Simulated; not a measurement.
input.yaml

```yaml
crystal:
  lattice:
    - [2.4747857979, 0.0, 0.0]
    - [0.0, 2.4747857979, 0.0]
    - [0.0, 0.0, 3.4368221327]
  atoms:
    - { symbol: Mn, position: [0.0, 0.0, 0.0], spin: 0.934 }
    - { symbol: Mn, position: [0.5, 0.5, 0.5], spin: -0.934 }
hamiltonian:
  xc: pbesol
  pseudopotentials:
    kind: paw
    paw:
      Mn: "pseudopotentials/Mn.paw"
basis:
  ecutwfc: 420
  fft_grid_basis: typed
kpoints:
  mp_grid: { grid: [21, 21, 15], shift: [0, 0, 0] }
magnetization:
  spin_polarized: true
scf:
  occupations: { method: fermi_dirac, width: 0.05 }
```

Output

```
Warning: the record states the generating functional pbe (its physics header spells it `PBE`), which answers neither for hamiltonian.xc's functional nor for the pbesol family's — results may be inconsistent (PPs are generated against a specific XC)
Engine: dft, x86_64-unknown-linux-gnu
Pseudopotentials: kind: paw
Pseudopotential: Mn, paw, valence charge 15, recommended cutoff 420 eV (normal) 
Functional definition: PBEsol
  exchange = pbesol_x
  correlation = pbesol_c
Crystal: 2 atoms, lattice volume = 21.049 Å³
Basis set: ecut = 420 eV, 395 PW (Γ)
Bands: 20, of which v1, the nominal top of the filled ones, is band 15 counted from 1 (14 counted from 0)
Symmetry: 16 space group operations
Space group: P4/mmm (ITA 123), of the structure as read, at distance tolerance 2.8e-5 Å
Magnetic group: BNS 123.350 (UNI 1010), of the structure as read, at distance tolerance 2.8e-5 Å
k-points: 528 of 6615
Non-local potential: Mn, projectors of the file, l = 0: 3, l = 1: 2, l = 2: 3, l = 3: 1
PAW form: soft (Blöchl's): semilocal exchange-correlation on the pseudo side does not see the compensation charge
PAW frozen core: Mn, regenerated for the run's functional, and the local potential with it (the file was generated under x = pbe(κ = 0.804, μ = 0.2195149727645171), c = pbe(β = 0.06672455060314922))
PAW one-centre angular grid: Mn, 590 points (default); XC on 64 Gauss nodes
Initial density: superposition of atomic densities (chi_scale 0.1, normalization cell)
Starting moments: Σ|m| = 1.868 μB on 2 of 2 sites
Starting magnetic order: antiferromagnet; a translation exchanges its spin sublattices: spin-degenerate at every k-point
Initial wavefunctions: pseudopotential atomic-orbital guess
Functional: x = pbesol(κ = 0.804, μ = 0.12345679012345678), c = pbesol(β = 0.046)
SCF iter   1: F=—  HF=-7738.948307 eV  |F-HF|=—  |Δ(HF+E_count)|=         —  Δρ=1.17e-1 (↑1.17e-1 ↓1.17e-1)  dr2=5.34e0  dr2_m=8.97e-1  M=0.000 μB ∫|m|=0.572 μB  β_m=0.30  ethr=3.10e-3  ⟨swp⟩=3.4  Hψ=38391  notcnv=0
Mixer restart at iter 1: flushing history
SCF iter   2: F=—  HF=-7736.368583 eV  |F-HF|=—  |Δ(HF+E_count)|=    2.58e0  Δρ=4.80e-2 (↑4.80e-2 ↓4.80e-2)  dr2=9.80e-1  dr2_m=1.48e-1  M=0.000 μB ∫|m|=0.911 μB  β_m=0.39  ethr=3.10e-3  ⟨swp⟩=3.5  Hψ=25058  notcnv=0  defer=48
SCF iter   3: F=—  HF=-7736.742948 eV  |F-HF|=—  |Δ(HF+E_count)|=   3.74e-1  Δρ=1.78e-2 (↑1.78e-2 ↓1.78e-2)  dr2=2.84e-2  dr2_m=3.75e-2  M=0.000 μB ∫|m|=1.365 μB  β_m=0.57  ethr=3.10e-3  ⟨swp⟩=2.0  Hψ=16497  notcnv=0  defer=48
SCF iter   4: F=—  HF=-7737.316412 eV  |F-HF|=—  |Δ(HF+E_count)|=   5.73e-1  Δρ=2.12e-2 (↑2.12e-2 ↓2.12e-2)  dr2=8.26e-2  dr2_m=5.52e-2  M=0.000 μB ∫|m|=1.614 μB  β_m=0.57  ethr=9.48e-5  ⟨swp⟩=4.0  Hψ=26219  notcnv=0  defer=46
SCF iter   5: F=—  HF=-7737.458275 eV  |F-HF|=—  |Δ(HF+E_count)|=   1.42e-1  Δρ=9.05e-3 (↑9.05e-3 ↓9.05e-3)  dr2=8.61e-3  dr2_m=1.29e-2  M=0.000 μB ∫|m|=1.714 μB  β_m=0.78  ethr=9.48e-5  ⟨swp⟩=3.0  Hψ=21053  notcnv=0  defer=46
SCF iter   6: F=—  HF=-7737.494024 eV  |F-HF|=—  |Δ(HF+E_count)|=   3.57e-2  Δρ=2.86e-3 (↑2.86e-3 ↓2.86e-3)  dr2=9.55e-5  dr2_m=1.54e-3  M=0.000 μB ∫|m|=1.820 μB  β_m=0.89  ethr=2.87e-5  ⟨swp⟩=2.6  Hψ=21655  notcnv=0  defer=40
SCF iter   7: F=—  HF=-7737.493980 eV  |F-HF|=—  |Δ(HF+E_count)|=   4.40e-5  Δρ=1.00e-3 (↑1.00e-3 ↓1.00e-3)  dr2=5.81e-4  dr2_m=3.85e-6  M=0.000 μB ∫|m|=1.892 μB  β_m=0.95  ethr=3.18e-7  ⟨swp⟩=2.5  Hψ=24056  notcnv=0  defer=36
SCF iter   8: F=—  HF=-7737.494235 eV  |F-HF|=—  |Δ(HF+E_count)|=   2.55e-4  Δρ=1.92e-4 (↑1.92e-4 ↓1.92e-4)  dr2=2.12e-5  dr2_m=5.35e-7  M=0.000 μB ∫|m|=1.919 μB  β_m=0.97  ethr=3.18e-7  ⟨swp⟩=2.1  Hψ=18305  notcnv=0  defer=35
SCF iter   9: F=—  HF=-7737.494263 eV  |F-HF|=—  |Δ(HF+E_count)|=   2.78e-5  Δρ=3.41e-5 (↑3.41e-5 ↓3.41e-5)  dr2=5.53e-7  dr2_m=2.63e-8  M=0.000 μB ∫|m|=1.925 μB  β_m=0.89  ethr=7.06e-8  ⟨swp⟩=2.0  Hψ=14064  notcnv=0  defer=35
SCF iter  10: F=—  HF=-7737.494263 eV  |F-HF|=—  |Δ(HF+E_count)|=   1.92e-7  Δρ=9.84e-6 (↑9.84e-6 ↓9.84e-6)  dr2=2.94e-8  dr2_m=8.78e-9  M=0.000 μB ∫|m|=1.926 μB  β_m=0.88  ethr=1.84e-9  ⟨swp⟩=2.0  Hψ=14404  notcnv=0  defer=35
SCF iter  11: F=-7737.494263 eV  HF=-7737.494263 eV  |F-HF|=1.76e-10  |Δ(HF+E_count)|=   5.55e-9  Δρ=1.08e-6 (↑1.08e-6 ↓1.08e-6)  dr2=2.89e-10  dr2_m=1.26e-10  M=0.000 μB ∫|m|=1.926 μB  ethr=9.80e-11  ⟨swp⟩=1.7  Hψ=29087  notcnv=0
SCF 1 converged in 11 iterations: F = -7737.494263 eV  dr2 = 2.89e-10
SCF converged after 11 iterations
Magnetization: 0.0000 μB (15.0000 up, 15.0000 down)
Absolute magnetization: 1.9258 μB (∫|ρ↑−ρ↓|)
Spin contamination: 0.4747 ħ² per cell (⟨S²⟩ above its minimum at these occupations)
Per-site moments (μB) at R_I (Å): [(0.9180613157047534, 1.0116951626512978), (-0.9180613157047534, 1.0116951626512978)]
Free energy (F): -7737.494263 eV
Harris-Foulkes:  -7737.494263 eV  (|F-HF|=1.76e-10)
Internal energy: -7737.470764 eV  (E = F + TS)
E sigma→0 (E₀):  -7737.482514 eV
Entropy (-TS):   -0.023499 eV (-11.750 meV/atom)
Fermi energy:    20.645762 eV
--- Per-component energies (eV) ---
  E_band       = -301.751228
  E_kinetic    = 618.413484
  E_local      = -3080.265968  (includes V_loc(G=0)·N_el)
  E_nonlocal   = 475.900805
  E_hartree    = 1282.234964
  E_xc         = -230.990051
  E_vxc        = -297.185033  (∫ρ·V_xc dr)
  E_paw        = -2533.005090  (= ΣΔE_a)
  E_vpaw       = -583.085658  (= ΣTr[D̂ρ^β])
  E_aug_tail   = -0.000018  (compensation charges beyond the density's cutoff)
  E_ewald      = -4270.098191
  E_core_change = 0.339301  (= ΣΔE_core)
  E_smearing   = -0.023499  (= −TS)
  E_closure    = -0.000000  (closes the sum)
  Σ components = -7737.494263   (vs F -7737.494263, Δ=0.00e0)
```

Timing: the run behind this (2 atoms in its input) took 18 s of wall time on 2 threads of Intel Xeon Platinum 8259CL (Skylake/Cascade Lake). The host was shared with other jobs. The program was a development build.
